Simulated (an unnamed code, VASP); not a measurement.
## One calculation of BPH, two programs

```xyz
3
Lattice="3.2060 0.0000 0.0000 -1.6030 2.7765 0.0000 0.0000 0.0000 15.5000" Properties=species:S:1:pos:R:3 pbc="T T T"
B     0.0000    1.8510    4.0000
P     1.6030    0.9255    4.0000
H     1.6030    2.7765    2.7784
```

Alike in both runs: functional PBE; dispersion D3(BJ); k mesh 9 × 9 × 1; occupations gaussian, width 0.05 eV; collinear spin.

The unnamed code relaxed the structure, and its values are those at the end. VASP's run is a single point on that final structure, the one shown.

```csv
,VASP,unnamed code
version,VASP 6.6.1,unnamed code
potentials or method,"VASP PAW PBE potentials, release 64 (B, P, H)","scalar-relativistic, plane waves, PAW"
plane-wave cutoff (eV),520,420
valence electrons in the cell,9,9
```

```tsv
	VASP	unnamed code	unnamed code less VASP
gap on the k mesh at the Fermi level (eV)	none	none	-
rms of the force components (eV/Å)	0.046	0.048	+0.0020
net moment per atom (μB)	0.01	0.01	0.000
work function, face that differs most (eV)	4.81	4.81	0.000
```

A gap of «none» marks a metal or a gap that the smearing closes. The unnamed code warned: «seeded_moment_not_kept».
